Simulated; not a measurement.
# Migration: Na started in the widest void in zincblende BeTe, 65 atoms, charge +1

Method: DFT, PBEsol, PAW, plane waves.

Command:

```sh
dft run in.yaml --threads 8 --pin off --max-ram 118750MiB --runs-dir r --events-out ev --progress --plain --backend cuda --devices 0, --max-vram 170GiB
```

The input less its lattice and atoms:

```yaml
crystal:
  symmetry: { detect: false }
kpoints:
  mp_grid: { grid: [1, 1, 1], shift: [0.25, 0.25, 0.25] }
hamiltonian:
  xc: pbesol
total_charge: 1
scf:
  occupations: { method: fermi_dirac, width: 0.01 }
neb:
  images: 5
  f_tol: 0.06
  max_iterations: 90
  relax_end_points: true
```

First end, relaxed:

```
Be Te Na
1.0
    11.20944    0.00000    0.00000
     0.00000   11.20944    0.00000
     0.00000    0.00000   11.20944
Be Te Na
32 32 1
Direct
  0.99940 0.99945 0.99981
  0.99866 0.99875 0.49980
  0.99869 0.49944 0.99915
  0.99790 0.50186 0.50225
  0.49934 0.99878 0.99914
  0.50180 0.99796 0.50224
  0.50180 0.50187 0.99833
  0.50756 0.50767 0.50807
  0.24758 0.24765 0.99790
  0.24298 0.24304 0.50710
  0.25016 0.75109 0.99912
  0.24801 0.75232 0.50242
  0.75101 0.25021 0.99910
  0.75223 0.24810 0.50238
  0.75010 0.75015 0.00014
  0.75134 0.75139 0.50002
  0.24756 0.99749 0.24801
  0.25016 0.99875 0.75145
  0.24295 0.50671 0.24344
  0.24802 0.50199 0.75267
  0.75103 0.99873 0.25059
  0.75008 0.99973 0.75054
  0.75221 0.50198 0.24850
  0.75137 0.49967 0.75179
  0.99747 0.24759 0.24800
  0.99867 0.25019 0.75144
  0.99868 0.75107 0.25057
  0.99970 0.75016 0.75053
  0.50668 0.24304 0.24339
  0.50196 0.24809 0.75263
  0.50197 0.75224 0.24845
  0.49963 0.75140 0.75179
  0.12455 0.12456 0.12494
  0.12172 0.12177 0.62893
  0.12176 0.62858 0.12216
  0.12497 0.62556 0.62595
  0.62853 0.12178 0.12216
  0.62554 0.12502 0.62593
  0.62554 0.62555 0.12540
  0.62924 0.62929 0.62967
  0.37473 0.37477 0.11895
  0.37548 0.37554 0.63222
  0.37517 0.87511 0.12475
  0.37534 0.87539 0.62649
  0.87507 0.37520 0.12474
  0.87534 0.37538 0.62648
  0.87513 0.87518 0.12537
  0.87532 0.87538 0.62595
  0.37471 0.11859 0.37515
  0.37517 0.12440 0.87549
  0.37548 0.63187 0.37595
  0.37532 0.62611 0.87574
  0.87506 0.12436 0.37559
  0.87510 0.12499 0.87554
  0.87532 0.62609 0.37575
  0.87533 0.62559 0.87577
  0.11850 0.37477 0.37515
  0.12429 0.37523 0.87549
  0.12429 0.87511 0.37561
  0.12495 0.87518 0.87554
  0.63176 0.37556 0.37596
  0.62605 0.37539 0.87574
  0.62603 0.87538 0.37575
  0.62550 0.87540 0.87580
  0.37529 0.37539 0.37574
```

The last end differs by the jump below and was relaxed too.

Atom 65 (Na) jumps. The converged band:

```csv
image,path length (Å),energy (eV),x of the mover (Å),y (Å),z (Å)
0,0.00,0.000,4.207,4.208,4.212
1,0.54,0.284,3.979,3.980,3.984
2,1.08,0.971,3.687,3.688,3.692
3,1.62,1.315,3.384,3.384,3.389
4,2.02,1.153,3.158,3.159,3.163
5,2.42,0.880,2.951,2.952,2.956
6,2.82,0.773,2.797,2.797,2.802
```

Highest image (3):

```xyz
65
Lattice="11.2094 0.0000 0.0000 0.0000 11.2094 0.0000 0.0000 0.0000 11.2094" Properties=species:S:1:pos:R:3 pbc="T T T"
Be    0.0298    0.0304    0.0347
Be   11.1846   11.1852    5.6044
Be   11.1846    5.6002   11.1894
Be   11.0900    5.7238    5.7281
Be    5.5996   11.1852   11.1894
Be    5.7232   11.0907    5.7281
Be    5.7232    5.7238   11.0949
Be    5.5840    5.5846    5.5889
Be    2.8213    2.8219   11.1710
Be    2.7300    2.7307    5.7621
Be    2.8080    8.4209   11.1949
Be    2.7935    8.4053    5.6118
Be    8.4202    2.8086   11.1949
Be    8.4047    2.7941    5.6118
Be    8.4334    8.4340    0.0011
Be    8.3975    8.3981    5.6199
Be    2.8213   11.1667    2.8261
Be    2.8080   11.1906    8.4251
Be    2.7300    5.7579    2.7349
Be    2.7935    5.6075    8.4096
Be    8.4202   11.1906    2.8128
Be    8.4334   11.2063    8.4382
Be    8.4047    5.6075    2.7983
Be    8.3975    5.6157    8.4024
Be   11.1661    2.8219    2.8262
Be   11.1900    2.8086    8.4251
Be   11.1900    8.4209    2.8128
Be   11.2056    8.4340    8.4382
Be    5.7572    2.7307    2.7349
Be    5.6069    2.7941    8.4096
Be    5.6069    8.4054    2.7983
Be    5.6150    8.3981    8.4024
Te    1.4540    1.4546    1.4589
Te    1.3484    1.3490    7.0629
Te    1.3484    7.0587    1.3532
Te    1.4001    7.0435    7.0477
Te    7.0580    1.3490    1.3532
Te    7.0429    1.4008    7.0477
Te    7.0429    7.0435    1.4050
Te    6.9893    6.9900    6.9942
Te    4.3182    4.3189    1.1826
Te    4.1914    4.1920    7.0130
Te    4.2101    9.7988    1.3986
Te    4.2046    9.7801    7.0370
Te    9.7981    4.2107    1.3986
Te    9.7794    4.2053    7.0370
Te    9.8325    9.8331    1.4113
Te    9.8003    9.8009    7.0207
Te    4.3182    1.1783    4.3231
Te    4.2101    1.3944    9.8030
Te    4.1914    7.0088    4.1963
Te    4.2046    7.0328    9.7843
Te    9.7981    1.3944    4.2150
Te    9.8325    1.4071    9.8374
Te    9.7794    7.0328    4.2095
Te    9.8003    7.0165    9.8051
Te    1.1777    4.3189    4.3231
Te    1.3938    4.2107    9.8030
Te    1.3938    9.7988    4.2150
Te    1.4064    9.8331    9.8374
Te    7.0082    4.1920    4.1963
Te    7.0321    4.2053    9.7843
Te    7.0321    9.7800    4.2095
Te    7.0158    9.8009    9.8051
Na    3.3837    3.3844    3.3886
```

Task: What are the barriers forward and back?

Result: 1.315 eV forward and 0.542 eV back, at the single k point (¼, ¼, ¼) without its symmetry partners and without charge corrections. The two differ because the ends are different sites or relaxed into different distortions; from the lower end the barrier is the larger one. The one k point singles out an axis, so the ends can be distorted along it and jumps that symmetry makes equal can differ. The highest image climbed; that it is a first-order saddle isn't proved.

Time: 22 s of wall time on one NVIDIA GB200 with 8 processor threads, on a host shared with other runs; peak host memory 2.8 GiB.
